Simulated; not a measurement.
**Cu started in the widest void in zincblende InP, 65 atoms, charge 0**

All numbers come from an electronic-structure code (PAW, plane waves, no spin–orbit coupling) at the single k point (¼, ¼, ¼) without its symmetry partners. The atoms were relaxed with PBEsol in a fixed cell; other functionals are single points on those atoms unless said otherwise. The valence top and gap of the host come from its small cell on a dense mesh, with the band extrema sought between the mesh points, lined up by the mean potential, PBEsol gap 0.57 eV, r²SCAN gap 1.11 eV.

Relaxed structure:

```
In P Cu
1.0
    11.75602    0.00000    0.00000
     0.00000   11.75602    0.00000
     0.00000    0.00000   11.75602
In P Cu
32 32 1
Direct
  0.99800 0.00176 0.99768
  0.99807 0.00104 0.49789
  0.99803 0.50140 0.99769
  0.99800 0.50300 0.49787
  0.49824 0.00104 0.99775
  0.49826 0.99555 0.49792
  0.49821 0.50300 0.99770
  0.49858 0.50611 0.49824
  0.24767 0.25183 0.99785
  0.24242 0.25133 0.49773
  0.24821 0.75153 0.99754
  0.24772 0.75156 0.49796
  0.74958 0.25170 0.99752
  0.75308 0.25183 0.49835
  0.74805 0.75152 0.99786
  0.74963 0.75133 0.49779
  0.24735 0.00091 0.24702
  0.24779 0.00135 0.74844
  0.24779 0.50225 0.24749
  0.24663 0.50038 0.74665
  0.74875 0.00134 0.24750
  0.74724 0.99982 0.74691
  0.74698 0.50038 0.24631
  0.74891 0.50240 0.74860
  0.99817 0.25183 0.24737
  0.99783 0.25170 0.74927
  0.99787 0.75154 0.24791
  0.99820 0.75150 0.74772
  0.49806 0.25134 0.24213
  0.49870 0.25182 0.75279
  0.49830 0.75154 0.24741
  0.49812 0.75133 0.74931
  0.12316 0.12723 0.12284
  0.12186 0.12562 0.62419
  0.12286 0.62692 0.12255
  0.12319 0.62720 0.62279
  0.62451 0.12563 0.12157
  0.62102 0.12860 0.62067
  0.62313 0.62720 0.12287
  0.62422 0.62757 0.62391
  0.37224 0.37790 0.12172
  0.37551 0.37405 0.62065
  0.37377 0.87658 0.12288
  0.37214 0.87533 0.62419
  0.87373 0.37653 0.12286
  0.87418 0.37781 0.62392
  0.87342 0.87647 0.12255
  0.87376 0.87651 0.62282
  0.37480 0.12795 0.37447
  0.37228 0.12587 0.87358
  0.37250 0.62714 0.37217
  0.37237 0.62562 0.87203
  0.87389 0.12586 0.37198
  0.87228 0.12578 0.87197
  0.87236 0.62562 0.37204
  0.87353 0.62706 0.87320
  0.12201 0.37790 0.37192
  0.12319 0.37652 0.87340
  0.12321 0.87659 0.37343
  0.12286 0.87645 0.87310
  0.62096 0.37406 0.37518
  0.62425 0.37782 0.87387
  0.62452 0.87532 0.37182
  0.62316 0.87651 0.87344
  0.49743 0.25070 0.49710
```

Chemical potentials μ are those of reference phases of the elements at zero temperature by the same functional (the usual solids, diamond for C, grey Sn, and the molecules H2, N2, O2, F2, Cl2, Br2 and S8).

```
functional  E(defect) − E(host) − Σ nμ + q·E_VBM (eV)  monopole (eV)  alignment (eV)  formation energy at E_F = VBM (eV)  moment (μB)            wall time, shared host
    PBEsol                                       1.73           0.00            0.00                                1.73          0.9  63 s on NVIDIA H100 (relaxation)
    r²SCAN                                       2.16           0.00            0.00                                2.16          1.0               23 s on NVIDIA H100
```

r²SCAN one-electron levels near the gap (the ten most localised at most), from the host's valence top:

```csv
level (eV),spin,filling,atoms sharing it,element of the atom with most weight
-0.15,up,1.00,43.4,spread
-0.15,up,1.00,43.4,spread
-0.14,down,1.00,43.0,spread
-0.14,down,1.00,43.0,spread
```

The charge may sit partly in a band of the host, at the cell's one k point and not at the band edge; then the formation energy is too high and the charge correction doesn't apply as it stands.

All elements are taken at their own reference at once; growth conditions shift these energies, within the limits that competing phases set.

One k point and a cell of this size can leave errors of several tenths of an eV in such numbers.
